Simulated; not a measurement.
Ribbons are cut from the relaxed C monolayer (P6/mmm, bond 1.42 Å, gap on the mesh 0.00 eV); N counts dimer lines (armchair) or zigzag chains, and the edge energy is per length, the mean of both edges over the sheet. Caps count from half an H2 molecule.

Method: DFT PBEsol, scalar-relativistic, plane waves, PAW.

Cutoff 420 eV, Gaussian smearing of 0.05 eV, energies at zero smearing, symmetry of each start kept, no spin polarisation.

| start | atoms | k mesh | edge energy (eV/Å) | period (Å) | gap on the mesh (eV) |
| --- | --- | --- | --- | --- | --- |
| armchair, N = 6 with H caps | 16 | 1×1×13 | 0.035 | 4.296 | 1.11 |
| armchair, N = 5 with H caps | 14 | 1×1×13 | 0.046 | 4.295 | 0.43 |
| armchair, N = 8 with H caps | 20 | 1×1×13 | 0.043 | 4.280 | 0.28 |

An odd mesh misses points on the zone edge, so a gap read on it can be too wide.

Timing: 4 timed runs behind this (PBEsol cell relaxation; inputs of 2 to 20 atoms) needed 1.5 to 33 s of wall time each, on 4 threads of Intel Xeon 6975P-C (Granite Rapids). The hosts were shared, so the times are rough. The program was a development build.
